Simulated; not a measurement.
Zincblende CsH, relaxed with r2SCAN in a plane-wave code. The symmetry is F-43m (No. 216, cubic); conventional cell a = 6.990 Å, 42.70 Å³ an atom. Around Cs lie 4 H at 3.03 Å; around H lie 4 Cs at 3.03 Å.

The axes x, y and z are those of this cell:
```yaml
crystal:
  lattice:
    - [0.00000, 3.49517, 3.49517]
    - [3.49517, 0.00000, 3.49517]
    - [3.49517, 3.49517, 0.00000]
  atoms:
    - { symbol: Cs, position: [0.00000, 0.00000, 0.00000] }
    - { symbol: H, position: [0.25000, 0.25000, 0.25000] }
```

Unstrained: The PBE gap is indirect, 2.871 eV (W to X), below the direct gap of 2.909 eV at X. r2SCAN gives an indirect gap of 3.144 eV, from W to X; the least direct gap is 3.180 eV at X. HSE06 gives an indirect gap of 3.781 eV, from W to X; the least direct gap is 3.813 eV at X. Meshes: PBE 6×6×6, r2SCAN 6×6×6, HSE06 4×4×4. Strains are changes of length per length. After each strain the atoms were relaxed again with r2SCAN within the symmetry that the strain leaves, so tilts or polar shifts that break it weren't tested; points keep the names that they have in the unstrained zone. The cell comes from a prototype generator: it can be a known phase or a hypothetical one. Spin polarisation is off.

**Question.** For epitaxial -0.5 % in the xy plane, how far does the free direction move, and what happens to the gap?

**Answer.** The normal strain at zero normal stress is +0.43 %, 0.87 of the in-plane strain with the sign turned. HSE06: the gap goes from 3.781 to 3.770 eV (-0.011 eV).

**Question.** For epitaxial -3.75 % in the plane normal to [111], how far does the free direction move, and what happens to the gap?

**Answer.** The normal strain at zero normal stress is +3.72 %, 0.99 of the in-plane strain with the sign turned. PBE: the gap goes from 2.871 to 2.849 eV (-0.022 eV). r2SCAN: the gap goes from 3.144 to 3.122 eV (-0.022 eV). HSE06: the gap goes from 3.781 to 3.766 eV (-0.015 eV).

**Question.** Estimate what uniaxial +3.17 % along z, other directions held does to the gap.

**Answer.** HSE06: the gap goes from 3.781 to 3.763 eV (-0.018 eV).

The runs are scalar-relativistic, without spin-orbit coupling.

The meshes of the hybrids are coarse, so their gaps aren't converged to the digits shown.

Wall time of the runs with 2 atoms in the input: PBE single point (2 runs), 0.95 to 1.4 s each; r2SCAN single point (2 runs), 2.4 to 3.3 s each; HSE06 single point (4 runs), 17 to 31 s each. They ran on 2 to 4 threads of Intel Xeon Platinum 8375C (Ice Lake), where recorded. Launch command of the longest: `dft run input.yaml --threads 2 --pin off --max-ram 2211MiB --backend cpu --events-out ev --progress --plain --runs-dir out`. Each time covers all that its run computed. Some hosts were shared with other jobs. The program was a development build.
